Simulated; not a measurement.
## RuSb (rocksalt structure)

Computed with an electronic-structure code (plane waves, PAW, 420 eV cutoff): PBE, scalar-relativistic, no spin polarisation, 12×12×12 k-mesh, Gaussian smearing of 0.05 eV. The datasets are the program's generated set soft_2.

```cif
data_structure
_symmetry_space_group_name_H-M 'Fm-3m'
_symmetry_Int_Tables_number 225
_cell_length_a 5.3846
_cell_length_b 5.3846
_cell_length_c 5.3846
_cell_angle_alpha 90.000
_cell_angle_beta 90.000
_cell_angle_gamma 90.000
_cell_volume 156.12
loop_
_atom_site_label
_atom_site_type_symbol
_atom_site_symmetry_multiplicity
_atom_site_Wyckoff_symbol
_atom_site_fract_x
_atom_site_fract_y
_atom_site_fract_z
_atom_site_occupancy
Ru1 Ru 4 b 0.50000 0.00000 0.00000 1
Sb1 Sb 4 a 0.00000 0.00000 0.00000 1
```

The start was a prototype's sites filled with these elements. The Crystallography Open Database lists the compound in space group Pnma, so this is a trial structure.

The cell above was scaled in volume, its shape and atoms being fixed by the lattice's symmetry. Energies are counted from the cell above.

The cell is relaxed to zero pressure at this level.

```csv
V (Å³/atom),ΔE (meV/atom),P from the stress (GPa)
18.442,28.58,8.94
18.735,14.77,6.24
19.125,3.65,2.99
19.516,0.00,0.10
19.906,3.00,-2.47
20.296,11.89,-4.76
20.882,34.88,-7.71
21.467,67.74,-10.17
```

Task: Do the energies and the pressures agree? Compare −ΔE/ΔV between neighbouring points (1 meV/Å³ = 0.1602 GPa) with the mean of their pressures.

Result: 
| interval (Å³/atom) | −ΔE/ΔV (GPa) | mean P (GPa) |
| --- | --- | --- |
| 18.44 to 18.73 | 7.6 | 7.6 |
| 18.73 to 19.13 | 4.6 | 4.6 |
| 19.13 to 19.52 | 1.5 | 1.5 |
| 19.52 to 19.91 | -1.2 | -1.2 |
| 19.91 to 20.30 | -3.7 | -3.6 |
| 20.30 to 20.88 | -6.3 | -6.2 |
| 20.88 to 21.47 | -9.0 | -8.9 |
They differ by 0.06 GPa at most.

Task: What do the two routes give for V0, B0 and B0′?

Result: A third-order Birch–Murnaghan fit of the energies: V0 = 19.53 Å³/atom, B0 = 136 GPa, B0′ = 4.9. A polynomial of P in ln V, with B = −dP/d ln V at P = 0: V0 = 19.53 Å³/atom, B0 = 136 GPa, B0′ = 4.9.

B0·V0 = 135.8 GPa × 19.53 Å³ = 16.55 eV/atom sets the scale: near the minimum ΔE ≈ ½ B0 V0 x², with x = V/V0 − 1, and a pressure of 1.4 GPa squeezes the volume by about 1 %. At the ends of the curve: x = −5.6 % predicts 25.5 meV/atom and the run gives 28.6; x = +9.9 % predicts 81.7 meV/atom and the run gives 67.7. The lopsidedness is anharmonic: atoms resist being pushed together more than being pulled apart.

For elements this heavy, spin–orbit coupling would shift levels and gaps; it isn't included here. The cell is a metal with an odd number of electrons, and spin polarisation wasn't tried.

Cost: 8 of the runs behind this (PBE single point; inputs of 2 atoms) took 1.6 to 13 s of wall time each (median 1.7 s), on 2 threads of Arm Neoverse V1. Launch command: `dft run input.yaml --threads 2 --pin off --max-ram 2662MiB --backend cpu --events-out ev --progress --plain --runs-dir out`. The hosts were shared, and the program was a development build.
